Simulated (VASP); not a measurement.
# MgO: nudged elastic band

MgO, P6_3mc (no. 186), 4 atoms in the cell. PBE, nudged elastic band; PAW potentials Mg, O (PBE set).

Path: polar cell switched through its nonpolar parent at fixed lattice; Moving images: 7.

## Input

INCAR.step1:
```
ALGO = Normal ; EDIFF = 1E-6
EDIFFG = -0.02 ; ENCUT = 500
IBRION = 2 ; ISIF = 2
ISMEAR = 0 ; KPAR = 3
LASPH = True ; LCHARG = False
LREAL = False ; LWAVE = False
NELM = 100 ; NSW = 100
POTIM = 0.5 ; PREC = Normal
SIGMA = 0.05
```

INCAR.step3, as INCAR.step1 but for:
```
- IBRION = 2
- ISIF = 2
- KPAR = 3
- POTIM = 0.5
+ IBRION = 1
+ IMAGES = 7
+ POTIM = 0.3
+ SPRING = -5
```

KPOINTS:
```
k-points
0
Gamma
  7 7 4
```

00/POSCAR:
```
MgO
1.0
    3.3077869865      0.0000000000      0.0000000000
   -1.6538934933      2.8646275606      0.0000000000
    0.0000000000      0.0000000000      4.9828816700
Mg O
2 2
Direct
    0.6666666667      0.3333333333      0.5021597400
    0.3333333333      0.6666666667      0.0021597400
    0.6666666667      0.3333333333      0.9024402600
    0.3333333333      0.6666666667      0.4024402600
```

01/POSCAR:
```
MgO
1.0
    3.3077869865      0.0000000000      0.0000000000
   -1.6538934933      2.8646275606      0.0000000000
    0.0000000000      0.0000000000      4.9828816700
Mg O
2 2
Direct
    0.6666666667      0.3333333333      0.4896948050
    0.3333333333      0.6666666667     -0.0103051950
    0.6666666667      0.3333333333      0.9149051950
    0.3333333333      0.6666666667      0.4149051950
```

02/POSCAR:
```
MgO
1.0
    3.3077869865      0.0000000000      0.0000000000
   -1.6538934933      2.8646275606      0.0000000000
    0.0000000000      0.0000000000      4.9828816700
Mg O
2 2
Direct
    0.6666666667      0.3333333333      0.4772298700
    0.3333333333      0.6666666667     -0.0227701300
    0.6666666667      0.3333333333      0.9273701300
    0.3333333333      0.6666666667      0.4273701300
```

03/POSCAR:
```
MgO
1.0
    3.3077869865      0.0000000000      0.0000000000
   -1.6538934933      2.8646275606      0.0000000000
    0.0000000000      0.0000000000      4.9828816700
Mg O
2 2
Direct
    0.6666666667      0.3333333333      0.4647649350
    0.3333333333      0.6666666667     -0.0352350650
    0.6666666667      0.3333333333      0.9398350650
    0.3333333333      0.6666666667      0.4398350650
```

04/POSCAR:
```
MgO
1.0
    3.3077869865      0.0000000000      0.0000000000
   -1.6538934933      2.8646275606      0.0000000000
    0.0000000000      0.0000000000      4.9828816700
Mg O
2 2
Direct
    0.6666666667      0.3333333333      0.4523000000
    0.3333333333      0.6666666667     -0.0477000000
    0.6666666667      0.3333333333      0.9523000000
    0.3333333333      0.6666666667      0.4523000000
```

05/POSCAR:
```
MgO
1.0
    3.3077869865      0.0000000000      0.0000000000
   -1.6538934933      2.8646275606      0.0000000000
    0.0000000000      0.0000000000      4.9828816700
Mg O
2 2
Direct
    0.6666666667      0.3333333333      0.4398350650
    0.3333333333      0.6666666667     -0.0601649350
    0.6666666667      0.3333333333      0.9647649350
    0.3333333333      0.6666666667      0.4647649350
```

06/POSCAR:
```
MgO
1.0
    3.3077869865      0.0000000000      0.0000000000
   -1.6538934933      2.8646275606      0.0000000000
    0.0000000000      0.0000000000      4.9828816700
Mg O
2 2
Direct
    0.6666666667      0.3333333333      0.4273701300
    0.3333333333      0.6666666667     -0.0726298700
    0.6666666667      0.3333333333      0.9772298700
    0.3333333333      0.6666666667      0.4772298700
```

07/POSCAR:
```
MgO
1.0
    3.3077869865      0.0000000000      0.0000000000
   -1.6538934933      2.8646275606      0.0000000000
    0.0000000000      0.0000000000      4.9828816700
Mg O
2 2
Direct
    0.6666666667      0.3333333333      0.4149051950
    0.3333333333      0.6666666667     -0.0850948050
    0.6666666667      0.3333333333      0.9896948050
    0.3333333333      0.6666666667      0.4896948050
```

08/POSCAR:
```
MgO
1.0
    3.3077869865      0.0000000000      0.0000000000
   -1.6538934933      2.8646275606      0.0000000000
    0.0000000000      0.0000000000      4.9828816700
Mg O
2 2
Direct
    0.6666666667      0.3333333333      0.4024402600
    0.3333333333      0.6666666667     -0.0975597400
    0.6666666667      0.3333333333      1.0021597400
    0.3333333333      0.6666666667      0.5021597400
```

POSCAR.step1:
```
MgO
1.0
    3.3077869865      0.0000000000      0.0000000000
   -1.6538934933      2.8646275606      0.0000000000
    0.0000000000      0.0000000000      4.9828816700
Mg O
2 2
Direct
    0.6666666667      0.3333333333      0.5021597400
    0.3333333333      0.6666666667      0.0021597400
    0.6666666667      0.3333333333      0.9024402600
    0.3333333333      0.6666666667      0.4024402600
```

POSCAR.step2:
```
MgO
1.0
    3.3077869865      0.0000000000      0.0000000000
   -1.6538934933      2.8646275606      0.0000000000
    0.0000000000      0.0000000000      4.9828816700
Mg O
2 2
Direct
    0.6666666665      0.3333333331      0.5021597400
    0.3333333331      0.6666666665      0.0021597400
    0.6666666665      0.3333333331      1.1018792200
    0.3333333331      0.6666666665      0.6018792200
```

Commands (each step's output is kept before the next begins):
```
cat potpaw_PBE.64/Mg/POTCAR potpaw_PBE.64/O/POTCAR > POTCAR
cp INCAR.step1 INCAR
cp POSCAR.step1 POSCAR
mpirun -np 3 vasp_std > vasp.out
cp POSCAR.step2 POSCAR
mpirun -np 3 vasp_std > vasp.out
# 00 and 08 hold the relaxed ends; the images between are interpolated (pair-distance (IDPP))
cp INCAR.step3 INCAR
mpirun -np 7 vasp_std > vasp.out
```

## Result

- Barrier (eV): 0.386
- Barrier of the reverse step (eV): 0.386
- Energy of the second end over the first (eV): 0.000
- Top of the path (share of its length): 0.50
- Length of the path (Å): 0.99
- Steps of the band: 1
- Ionic steps, all stages: 3
- Electronic steps, all stages: 116

Energy along the relaxed band:

| Image | Distance along the path (Å) | Energy above the first end (eV) | Slope along the path (eV/Å) | Largest force across the path (eV/Å) |
|---|---|---|---|---|
| 0 | 0.000 | 0.000 | relaxed end |  |
| 1 | 0.124 | 0.078 | 1.044 | 0.000 |
| 2 | 0.248 | 0.221 | 1.151 | 0.000 |
| 3 | 0.373 | 0.341 | 0.706 | 0.000 |
| 4 | 0.497 | 0.386 | -0.000 | 0.000 |
| 5 | 0.621 | 0.341 | -0.706 | 0.000 |
| 6 | 0.745 | 0.221 | -1.153 | 0.000 |
| 7 | 0.870 | 0.078 | -1.042 | 0.000 |
| 8 | 0.994 | -0.000 | relaxed end |  |

The two ends have the same energy within 0.01 eV.

Limits: this is another structure than the stable one of the compound; the first guess already met the force threshold, so the band hardly moved; runs with more images used more cores.

VASP 6.6.1 took 9.6 s on 7 cores (Intel Xeon 6975P-C (Granite Rapids)), a shared host.
